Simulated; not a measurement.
input.yaml

```yaml
crystal:
  lattice:
    - [5.1121105002, 0.0, 0.0]
    - [0.0, 5.1121105002, 0.0]
    - [0.0, 0.0, 5.1121105002]
  atoms:
    - { symbol: Cs, position: [0.0, 0.0, 0.0] }
hamiltonian:
  xc: pbesol
  pseudopotentials:
    kind: paw
    paw:
      Cs: "pseudopotentials/Cs.paw"
basis:
  ecutwfc: 420
  fft_grid_basis: typed
kpoints:
  mp_grid: { grid: [7, 7, 7], shift: [0, 0, 0] }
magnetization:
  spin_polarized: false
scf:
  occupations: { method: fermi_dirac, width: 0.1 }
  lower_state_search: "off"
output:
  stress: true
```

Output

```
Warning: the record states the generating functional pbe (its physics header spells it `PBE`), which answers neither for hamiltonian.xc's functional nor for the pbesol family's — results may be inconsistent (PPs are generated against a specific XC)
Engine: dft, aarch64-unknown-linux-gnu
Pseudopotentials: kind: paw
Pseudopotential: Cs, paw, valence charge 9, recommended cutoff 420 eV (normal) 
Functional definition: PBEsol
  exchange = pbesol_x
  correlation = pbesol_c
Crystal: 1 atoms, lattice volume = 133.598 Å³
Basis set: ecut = 420 eV, 2553 PW (Γ)
Bands: 9, of which v1, the nominal top of the filled ones, is band 5 counted from 1 (4 counted from 0)
Symmetry: 48 space group operations
Space group: Pm-3m (ITA 221), of the structure as read, at distance tolerance 5.1e-5 Å
k-points: 20 of 343
Non-local potential: Cs, projectors of the file, l = 0: 3, l = 1: 2, l = 2: 2, l = 3: 2
PAW form: soft (Blöchl's): semilocal exchange-correlation on the pseudo side does not see the compensation charge
PAW frozen core: Cs, regenerated for the run's functional, and the local potential with it (the file was generated under x = pbe(κ = 0.804, μ = 0.2195149727645171), c = pbe(β = 0.06672455060314922))
PAW one-centre angular grid: Cs, 194 points (default); XC on 64 Gauss nodes
Initial density: superposition of atomic densities (neutral atoms: chi_scale 0, normalization atom), corrected by the library's trained network
Initial wavefunctions: pseudopotential atomic-orbital guess
Functional: x = pbesol(κ = 0.804, μ = 0.12345679012345678), c = pbesol(β = 0.046)
SCF iter   1: F=—  HF=-5585.706818 eV  |F-HF|=—  |Δ(HF+E_count)|=         —  Δρ=5.88e-4  dr2=4.58e-4  ethr=1.77e-3  ⟨swp⟩=6.1  Hψ=1467  notcnv=0
SCF iter   2: F=—  HF=-5585.707466 eV  |F-HF|=—  |Δ(HF+E_count)|=   6.49e-4  Δρ=3.72e-4  dr2=2.32e-4  ethr=5.09e-6  ⟨swp⟩=2.1  Hψ=437  notcnv=0
SCF iter   3: F=—  HF=-5585.707782 eV  |F-HF|=—  |Δ(HF+E_count)|=   3.15e-4  Δρ=1.11e-4  dr2=2.97e-5  ethr=2.58e-6  ⟨swp⟩=2.0  Hψ=276  notcnv=0
SCF iter   4: F=—  HF=-5585.707795 eV  |F-HF|=—  |Δ(HF+E_count)|=   1.30e-5  Δρ=5.01e-5  dr2=1.06e-5  ethr=3.30e-7  ⟨swp⟩=2.6  Hψ=274  notcnv=0
SCF iter   5: F=—  HF=-5585.707797 eV  |F-HF|=—  |Δ(HF+E_count)|=   2.19e-6  Δρ=2.49e-5  dr2=1.81e-6  ethr=1.18e-7  ⟨swp⟩=1.8  Hψ=201  notcnv=0
SCF iter   6: F=—  HF=-5585.707797 eV  |F-HF|=—  |Δ(HF+E_count)|=   1.01e-7  Δρ=5.82e-6  dr2=1.06e-7  ethr=2.01e-8  ⟨swp⟩=2.1  Hψ=254  notcnv=0
SCF iter   7: F=-5585.707797 eV  HF=-5585.707797 eV  |F-HF|=5.05e-10  |Δ(HF+E_count)|=   1.58e-8  Δρ=7.48e-7  dr2=1.07e-9  ethr=1.11e-9  ⟨swp⟩=4.0  Hψ=546  notcnv=0
SCF 1 converged in 7 iterations: F = -5585.707797 eV  dr2 = 1.07e-9
SCF converged after 7 iterations
Free energy (F): -5585.707797 eV
Harris-Foulkes:  -5585.707797 eV  (|F-HF|=5.05e-10)
Internal energy: -5585.670546 eV  (E = F + TS)
E sigma→0 (E₀):  -5585.689172 eV
Entropy (-TS):   -0.037251 eV (-37.251 meV/atom)
Fermi energy:    1.583207 eV
--- Per-component energies (eV) ---
  E_band       = -99.402208
  E_kinetic    = 140.644108
  E_local      = -433.342511  (includes V_loc(G=0)·N_el)
  E_nonlocal   = 31.271994
  E_hartree    = 153.889201
  E_xc         = -171.030619
  E_vxc        = -123.910574  (∫ρ·V_xc dr)
  E_paw        = -4983.570159  (= ΣΔE_a)
  E_vpaw       = -21.843031  (= ΣTr[D̂ρ^β])
  E_aug_tail   = -0.000001  (compensation charges beyond the density's cutoff)
  E_ewald      = -323.676719
  E_core_change = 0.144160  (= ΣΔE_core)
  E_smearing   = -0.037251  (= −TS)
  E_closure    = 0.000000  (closes the sum)
  Σ components = -5585.707797   (vs F -5585.707797, Δ=0.00e0)
--- Stress (GPa, compression-positive) ---
       -0.154522       0.000000       0.000000
        0.000000      -0.154522       0.000000
        0.000000       0.000000      -0.154522
  P = ⅓ Tr σ = -0.1545 GPa (-1.545 kbar)
```

The PBEsol equation of state behind this took 0.84 s of wall time on 2 threads (processor not recorded). The program was a development build.
